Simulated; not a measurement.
**Equation of state of nickel, diamond**

Theory: DFT, revPBE, plane waves (420 eV) with PAW, scalar-relativistic. The PAW files were generated under PBE, with cores re-solved for the functional.

The cell is scaled uniformly from the relaxed one, with fractional coordinates and shape fixed. Energies are extrapolated to zero smearing, pressures are those at the given smearing. Magnetic state: spin not included. It is not the lowest magnetic state of this structure.

```csv
V (Å³/atom),E − E₀ (meV/atom),P (GPa)
14.960,76.8,14.40
15.640,30.3,8.43
16.320,6.3,3.71
17.001,0.1,-0.02
17.681,7.9,-2.97
18.361,26.8,-5.29
19.041,54.4,-7.12
```

Task: Fit a third-order Birch-Murnaghan equation.

Result: V₀ = 16.94 Å³/atom, B₀ = 84 GPa, B₀′ = 4.9.

Cost: 7 timed runs behind this (revPBE equation of state; inputs of 2 atoms) took 3.5 to 5.7 s of wall time each (median 4.7 s), on 2 threads (processor not recorded). The program was a development build.
